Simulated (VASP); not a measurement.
## ScBi in VASP 6.6.1, relaxation

INCAR

```
NELM = 96
LASPH = .TRUE.
EDIFF = 1E-7
GGA = CA
PREC = Accurate
ISMEAR = -1
SIGMA = 0.02
IBRION = 2
LCHARG = .FALSE.
ENCUT = 600
LWAVE = .FALSE.
ADDGRID = .TRUE.
NBANDS = 20
ISIF = 3
EDIFFG = -0.05
NSW = 40
LREAL = .TRUE.
```

KPOINTS

```
KPOINTS created by Atomic Simulation Environment
0
Gamma
6 6 6
0 0 0
```

POSCAR

```
Sc Bi
 1.0000000000000000
    -0.0000000000000000    3.0170905051549695    3.0170905051549695
     3.0170905051549695   -0.0000000000000000    3.0170905051549695
     3.0170905051549695    3.0170905051549695    0.0000000000000000
 Sc  Bi
   1   1
Cartesian
 -0.0000000000000000  0.0000000000000000  0.0000000000000000
  3.0170905051549695  3.0170905051549695  3.0170905051549695
```

The recommended LDA PAW datasets give the neutral cell 26 valence electrons.

Command

```
mpirun -np 1 vasp_std
```

OSZICAR

```
N       E                     dE             d eps       ncg     rms          rms(c)
DAV:   1     0.273693608971E+03    0.27369E+03   -0.14134E+04   656   0.169E+03
DAV:   2     0.444383258663E+01   -0.26925E+03   -0.26538E+03   640   0.469E+02
DAV:   3    -0.136406060777E+02   -0.18084E+02   -0.17790E+02   800   0.141E+02
DAV:   4    -0.143711657884E+02   -0.73056E+00   -0.72981E+00   872   0.282E+01
DAV:   5    -0.144055157032E+02   -0.34350E-01   -0.34349E-01   968   0.602E+00    0.670E+00
DAV:   6    -0.128055583469E+02    0.16000E+01   -0.31724E+00   864   0.209E+01    0.153E+00
DAV:   7    -0.127758059543E+02    0.29752E-01   -0.14680E-01   840   0.397E+00    0.922E-01
DAV:   8    -0.127656352789E+02    0.10171E-01   -0.39472E-02   852   0.252E+00    0.264E-01
DAV:   9    -0.127657186997E+02   -0.83421E-04   -0.74834E-03   904   0.119E+00    0.161E-01
DAV:  10    -0.127650379591E+02    0.68074E-03   -0.26555E-03   860   0.643E-01    0.473E-02
...
DAV:   1    -0.133827980603E+02   -0.57040E+00   -0.14652E+01   648   0.590E+01    0.460E+00
DAV:   2    -0.129128407926E+02    0.46996E+00   -0.10395E+00   852   0.172E+01    0.133E+00
DAV:   3    -0.128435649583E+02    0.69276E-01   -0.16450E-01   740   0.499E+00    0.490E-01
DAV:   4    -0.128374718662E+02    0.60931E-02   -0.29411E-02   912   0.214E+00    0.186E-01
DAV:   5    -0.128371815825E+02    0.29028E-03   -0.27305E-03   816   0.558E-01    0.490E-02
DAV:   6    -0.128371534465E+02    0.28136E-04   -0.37162E-04   904   0.233E-01    0.235E-02
DAV:   7    -0.128371426929E+02    0.10754E-04   -0.43569E-05   932   0.974E-02    0.421E-03
DAV:   8    -0.128371426917E+02    0.11769E-08   -0.17334E-06   992   0.136E-02    0.235E-03
DAV:   9    -0.128371426107E+02    0.80983E-07   -0.19754E-07   672   0.600E-03
   3 F= -.12837143E+02 E0= -.12836311E+02  d E =-.721199E-01
```

From OUTCAR

```
k-points           NKPTS =     16   k-points in BZ     NKDIM =     16   number of bands    NBANDS=     20

   NELECT =      26.0000    total number of electrons

   dimension x,y,z NGX =    36 NGY =   36 NGZ =   36
   dimension x,y,z NGXF=    72 NGYF=   72 NGZF=   72

  energy-cutoff  :      600.00
  volume of cell :       50.69
      direct lattice vectors                 reciprocal lattice vectors
     0.000000000  2.937391853  2.937391853    -0.170219033  0.170219033  0.170219033
     2.937391853  0.000000000  2.937391853     0.170219033 -0.170219033  0.170219033
     2.937391853  2.937391853 -0.000000000     0.170219033  0.170219033 -0.170219033

 k-points in reciprocal lattice and weights: KPOINTS created by Atomic Simulation Env
   0.00000000  0.00000000  0.00000000       0.005
   0.16666667  0.00000000  0.00000000       0.037
   0.33333333  0.00000000  0.00000000       0.037
   0.50000000  0.00000000  0.00000000       0.019
   0.16666667  0.16666667  0.00000000       0.028
   0.33333333  0.16666667  0.00000000       0.111
   0.50000000  0.16666667  0.00000000       0.111
  -0.33333333  0.16666667  0.00000000       0.111
   ...

 E-fermi :   6.3896

 k-point     1 :       0.0000    0.0000    0.0000
  band No.  band energies     occupation
      1     -42.7687      2.00000
      2     -21.7483      2.00000
      3     -21.7483      2.00000
      4     -21.7483      2.00000
      5     -15.6211      2.00000
      6     -15.6211      2.00000
      7     -15.5551      2.00000
      8     -15.5551      2.00000
      9     -15.5551      2.00000
     10      -5.3941      2.00000
     11       7.2646      0.00000
     12       7.2646      0.00000
     13       7.2646      0.00000
     14       7.7644      0.00000
     15       7.7644      0.00000
     16       8.0034      0.00000
     17       8.0034      0.00000
     18       8.0034      0.00000
     19      10.5075      0.00000
     20      13.4954      0.00000

 k-point     2 :       0.1667    0.0000    0.0000
  band No.  band energies     occupation
      1     -42.7680      2.00000
      2     -21.7609      2.00000
      3     -21.7533      2.00000
      4     -21.7533      2.00000
      5     -15.6106      2.00000
      6     -15.6106      2.00000
      7     -15.5521      2.00000
      8     -15.5495      2.00000
      9     -15.5495      2.00000
     10      -5.1089      2.00000
     11       5.2823      2.00000
     12       6.2474      1.99836
     13       6.2474      1.99836
     14       7.5419      0.00000
     15       7.5419      0.00000
     16       7.8974      0.00000
     17       9.6774      0.00000
     18       9.6774      0.00000
     19      12.1077      0.00000
     20      13.8096      0.00000

 k-point     3 :       0.3333    0.0000    0.0000
  band No.  band energies     occupation
      1     -42.7664      2.00000
      2     -21.7859      2.00000
      3     -21.7633      2.00000
      4     -21.7633      2.00000
      5     -15.5903      2.00000
      6     -15.5903      2.00000
      7     -15.5460      2.00000
      8     -15.5374      2.00000
      9     -15.5374      2.00000
     10      -4.4081      2.00000
     11       2.8303      2.00000
     12       5.2170      2.00000
     13       5.2170      2.00000
     14       7.9718      0.00000
     15       7.9718      0.00000
     16       8.1433      0.00000
     17      11.1184      0.00000
     18      11.2861      0.00000
     19      11.2861      0.00000
     20      13.9231      0.00000

 ...

  Total       -0.0431029     -0.0431029     -0.0431029      0.0000000     -0.0000000      0.0000000
  in kB       -1.3623884     -1.3623884     -1.3623884      0.0000000     -0.0000000      0.0000000
  external PRESSURE =      -1.3623884 kB  Pullay stress =       0.0000000 kB

 POSITION                                       TOTAL-FORCE (eV/Angst)
 -----------------------------------------------------------------------------------
      0.00000      0.00000      0.00000         0.000000      0.000000      0.000000
      2.93739      2.93739      2.93739        -0.000000     -0.000000     -0.000000
 -----------------------------------------------------------------------------------
    total drift:                                0.000000      0.000000      0.000000

  FREE ENERGIE OF THE ION-ELECTRON SYSTEM (eV)
  ---------------------------------------------------
  free  energy   TOTEN  =       -12.8371426107 eV

  energy  without entropy=      -12.8354799992  energy(sigma->0) =      -12.83631130
```

```
ionic step  ΔE (meV/atom)  volume (Å³)  largest force (eV/Å)  pressure (GPa)  electronic steps
         1            0.0        54.93                 0.000           -4.87                14
         2          -23.7        48.55                 0.000            3.85                10
         3          -36.1        50.69                 0.000           -0.14                 9
```

It converged. Results: relaxed cell vector lengths 4.154, 4.154, 4.154 Å; relaxed cell volume 50.69 Å³.

On sound settings the LDA relaxation ends at 50.84 Å³.

The run took about 2.4 min on one core of a shared host (Intel Xeon Platinum 8488C) and held 0.34 GiB at most.
